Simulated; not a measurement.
B₂SbAs as one 8-atom ordering (I-42d) on the zincblende lattice, relaxed with r2SCAN. The symmetry is I-42d (No. 122, tetragonal); a = 5.024 Å, c = 9.991 Å in the conventional setting, 15.76 Å³ an atom. As is surrounded by 4 B at 2.09 Å; B is surrounded by 2 As at 2.09 Å and 2 Sb at 2.26 Å; Sb is surrounded by 4 B at 2.26 Å.

3 runs of a PAW code on this cell differ in the functional (and in the settings that go with it). Levels are in eV from each run's valence top; v1 is the last filled band, c1 the first empty one.

Run A, mean stress -1.5 GPa (compression positive):
```
point     v4     v3     v2     v1    c1    c2
    Γ  -4.08   0.00   0.00   0.00  2.24  2.69
    X  -1.82  -1.82  -1.51  -1.51  3.53  3.53
    P  -1.90  -1.90  -1.80  -1.80  4.16  4.16
    N  -3.70  -3.30  -2.35  -1.69  4.13  4.54
    M  -2.78  -2.78  -2.49  -2.49  2.37  2.37
    S  -3.44  -3.26  -1.78  -1.62  2.43  4.38
```

Run B, mean stress 0.0 GPa (compression positive):
```
point     v4     v3     v2     v1    c1    c2
    Γ  -3.89   0.00   0.00   0.00  1.16  1.62
    X  -1.75  -1.75  -1.45  -1.45  2.33  2.33
    P  -1.83  -1.83  -1.73  -1.73  2.96  2.96
    N  -3.53  -3.14  -2.26  -1.63  2.98  3.31
    M  -2.67  -2.67  -2.40  -2.40  1.29  1.29
    S  -3.28  -3.11  -1.72  -1.57  1.35  3.23
```

Run C, mean stress -1.4 GPa (compression positive):
```
point     v4     v3     v2     v1    c1    c2
    Γ  -4.03   0.00   0.00   0.00  1.58  2.03
    X  -1.79  -1.79  -1.48  -1.48  2.87  2.87
    P  -1.87  -1.87  -1.77  -1.77  3.49  3.49
    N  -3.64  -3.24  -2.31  -1.65  3.46  3.86
    M  -2.74  -2.74  -2.46  -2.46  1.70  1.70
    S  -3.39  -3.21  -1.75  -1.59  1.78  3.71
```

Q: Match the runs to r2SCAN, HSE06, PBE0.

A: A is PBE0, B is r2SCAN, C is HSE06. In order of the gap: r2SCAN 1.10, HSE06 1.51, PBE0 2.17 eV. The stress vanishes for r2SCAN, which relaxed the cell.

All values are calculated for a non-magnetic cell, which may be hypothetical.

Spin-orbit coupling is left out, which matters wherever the heavy atoms make up the band edges.

The stress of a hybrid is loosely converged in these runs.

The meshes of the hybrids are coarse, so their gaps aren't converged to the digits shown.

Wall time of the runs with 8 atoms in the input: PBE relaxation, 16 s; PBE band structure, 17 s; r2SCAN single point, 18 s; r2SCAN relaxation, 41 s; HSE06 single point, 3.5 min; PBE0 single point, 4.3 min. They ran on 4 threads of Intel Xeon Platinum 8259CL (Skylake/Cascade Lake). Launch command: `dft run input.yaml --threads 4 --pin off --max-ram 6451MiB --backend cpu --events-out ev --progress --plain --runs-dir out`. This isn't a like-for-like benchmark. The hosts were shared with other jobs. The program was a development build.
